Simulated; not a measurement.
**ThTe (CsCl type): equation of state and elastic constants**

The task here is to estimate one member of a computed series from the others.

Computed with an electronic-structure code (DFT PBE, scalar-relativistic, plane waves, PAW, unless a step's input says otherwise).

### The structure to begin with

It takes space group Pm-3m (No. 221, cubic). The conventional cell has a = 3.850 Å, b = 3.850 Å, c = 3.850 Å, α = 90.00°, β = 90.00°, γ = 90.00°. Around Th (site symmetry m-3m) lie 8 Te at 3.33 Å. Te (site symmetry m-3m) is surrounded by 8 Th at 3.33 Å.

Coordinates:

```cif
data_structure
_symmetry_space_group_name_H-M 'Pm-3m'
_symmetry_Int_Tables_number 221
_cell_length_a 3.8503
_cell_length_b 3.8503
_cell_length_c 3.8503
_cell_angle_alpha 90.000
_cell_angle_beta 90.000
_cell_angle_gamma 90.000
_cell_volume 57.08
loop_
_atom_site_label
_atom_site_type_symbol
_atom_site_symmetry_multiplicity
_atom_site_Wyckoff_symbol
_atom_site_fract_x
_atom_site_fract_y
_atom_site_fract_z
_atom_site_occupancy
Th1 Th 1 a 0.00000 0.00000 0.00000 1
Te1 Te 1 b 0.50000 0.50000 0.50000 1
```

An earlier run at PBE left this cell at 28.541 Å³/atom and 0.01 GPa (10×10×10 mesh).

Volume factors to run: 0.980, 1.020, 0.960, 1.040, 1.070, 1.100, 0.945.

Set-up of the first run:

Input file input.yaml:

```yaml
crystal:
  lattice:
    - [3.8245005776, 0.0, 0.0]
    - [0.0, 3.8245005776, 0.0]
    - [0.0, 0.0, 3.8245005776]
  atoms:
    - { symbol: Th, position: [0.0, 0.0, 0.0] }
    - { symbol: Te, position: [0.5, 0.5, 0.5] }
basis:
  ecutwfc: 420
  ecutrho_ratio: 4
kpoints:
  mp_grid: { grid: [10, 10, 10] }
hamiltonian:
  xc: pbe
scf:
  occupations: { method: gaussian, width: 0.05 }
output:
  forces: true
  stress: true
  eigenvalues: true
```

Started as:

```console
$ dft run input.yaml --threads 2 --pin off --max-ram 2662MiB --backend cpu --events-out ev --progress --plain --runs-dir out
```

Steps of the session up to this table: Scaling the volume by 0.980; Volume × 1.020; Volume × 0.960; At 1.040 of the relaxed volume; At 1.070 of the relaxed volume; At 1.100 of the relaxed volume; Scaling the volume by 0.945.

One table of the session follows, with a row left open; its other results are not shown here.

It belongs to the step «Energy and pressure against volume». 

```
volume (Å³/atom)  energy (meV/atom)  pressure (GPa)
          26.971              25.36            5.44
          27.399              13.05            3.80
          27.970               3.15            1.80
          28.541               0.00            0.01
          29.112               2.91           -1.60
          29.683                  ?               ?
          30.539              32.73           -4.92
          31.395              63.49           -6.52
```

Estimate the missing values for volume (Å³/atom) = 29.683.

Worked estimate for «energy (meV/atom)». A straight line through the neighbours (29.112, 2.91) and (30.539, 32.73) gives 2.91 + (32.73 − 2.91) × (29.683 − 29.112) / (30.539 − 29.112) = 14.84; a parabola fitted to 4 rows on both sides gives 11.52.

**Answer.** energy (meV/atom): 11.25; pressure (GPa): -3.04. In «energy (meV/atom)» the line misses by +3.59 and the parabola by +0.27.

Wall times with 2 atoms in the input, where recorded: PBE single point (8 runs), 0.81 to 7.9 s each; PBE elastic-constant run, 9.3 s. They ran on 2 threads (processor not recorded). This isn't a like-for-like benchmark. The program was a development build.
